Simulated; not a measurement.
Molecular dynamics on a 2×2×2 supercell (16 atoms) of AgF (zincblende), relaxed with r2SCAN. Forces come from r2SCAN: Langevin thermostat and barostat (NPT), 600 K, steps of 1.5 fs. Computed, non-magnetic; the trajectory is short and the cell small, so nothing here is a converged average. The structure comes from a prototype and may be hypothetical.

```yaml
crystal:
  lattice:
    - [0.0, 5.3483629552, 5.3483629552]
    - [5.3483629552, 0.0, 5.3483629552]
    - [5.3483629552, 5.3483629552, 0.0]
  atoms:
    - { symbol: Ag, position: [0.0, 0.0, 0.0] }
    - { symbol: F, position: [0.125, 0.125, 0.125] }
    - { symbol: Ag, position: [0.0, 0.0, 0.5] }
    - { symbol: F, position: [0.125, 0.125, 0.625] }
    - { symbol: Ag, position: [0.0, 0.5, 0.0] }
    - { symbol: F, position: [0.125, 0.625, 0.125] }
    - { symbol: Ag, position: [0.0, 0.5, 0.5] }
    - { symbol: F, position: [0.125, 0.625, 0.625] }
    - { symbol: Ag, position: [0.5, 0.0, 0.0] }
    - { symbol: F, position: [0.625, 0.125, 0.125] }
    - { symbol: Ag, position: [0.5, 0.0, 0.5] }
    - { symbol: F, position: [0.625, 0.125, 0.625] }
    - { symbol: Ag, position: [0.5, 0.5, 0.0] }
    - { symbol: F, position: [0.625, 0.625, 0.125] }
    - { symbol: Ag, position: [0.5, 0.5, 0.5] }
    - { symbol: F, position: [0.625, 0.625, 0.625] }
kpoints:
  mp_grid: { grid: [2, 2, 2] }
hamiltonian:
  xc: r2scan
scf:
  occupations: { method: fermi_dirac, width: 0.052 }
md:
  ensemble: npt_langevin
  temperature: 600
  timestep: 1.5
  n_steps: 20
  initial_velocities: maxwell_boltzmann
  seed: 4856
```

Command: `dft run input.yaml --threads 4 --pin off --max-ram 3686MiB --backend cpu --events-out ev --progress --plain --runs-dir out`. It ended after 7.6 min on 4 threads of Intel(R) Xeon(R) Processor @ 2.50GHz (Skylake/Cascade Lake), on a shared host, load about 0.9 per core; peak host memory 2.2 GiB.

```tsv
step	t (fs)	T (K)	free energy F from step 0 (meV/atom)	kinetic energy (meV/atom)	pressure (GPa)	volume (Å³/atom)	largest force (eV/Å)
0	0	562	0.0	72.7	0.47	19.12	0.00
1	1.5	562	0.3	72.7	0.47	19.13	0.11
2	3	557	1.0	72.1	0.46	19.13	0.22
3	4.5	547	2.3	70.7	0.46	19.14	0.34
4	6	554	4.0	71.7	0.46	19.16	0.46
5	7.5	546	6.3	70.6	0.45	19.19	0.57
6	9	503	8.9	65.0	0.42	19.21	0.69
7	10.5	463	11.7	59.8	0.38	19.24	0.79
8	12	444	14.6	57.4	0.37	19.27	0.88
9	13.5	391	17.6	50.6	0.35	19.30	0.98
10	15	380	20.5	49.2	0.36	19.32	1.07
```

The temperature goes from 562 K to 380 K in 15 fs. The thermostat hasn't had time to restore it. The atoms start on their lattice sites with kinetic energy alone, so much of it first passes into potential energy. The job's limit cut the run after 10 of 20 steps.

Positions (Å) and forces (eV/Å) at step 10:
```
cell (Å): 0.000 5.366 5.366; 5.366 0.000 5.366; 5.366 5.366 0.000
Ag  -0.006   0.047  -0.008    -0.056  -0.259  -0.095
F    1.346   1.459   1.168    -0.285  -0.607   0.833
Ag   2.701   2.671  -0.002     0.879   0.241   0.018
F    4.128   4.027   1.452    -0.196   0.295  -0.511
Ag   2.683   0.024   2.660    -0.098  -0.087  -0.064
F    3.995   1.375   4.038     0.055  -0.309  -0.206
Ag   5.339   2.716   2.697     0.372  -0.307   0.163
F    6.752   3.921   4.154    -0.090   0.534  -0.680
Ag  -0.029   2.674   2.661     0.074  -0.132   0.273
F    1.448   3.988   4.036    -0.501   0.085  -0.064
Ag   2.686   5.339   2.716     0.001   0.136  -0.110
F    4.031   6.667   4.091     0.288   0.085  -0.177
Ag   2.646   2.656   5.380     0.123   0.125   0.078
F    4.120   3.995   6.657    -0.389   0.136   0.292
Ag   5.401   5.319   5.365     0.159   0.305  -0.025
F    6.811   6.738   6.718    -0.337  -0.241   0.276
```
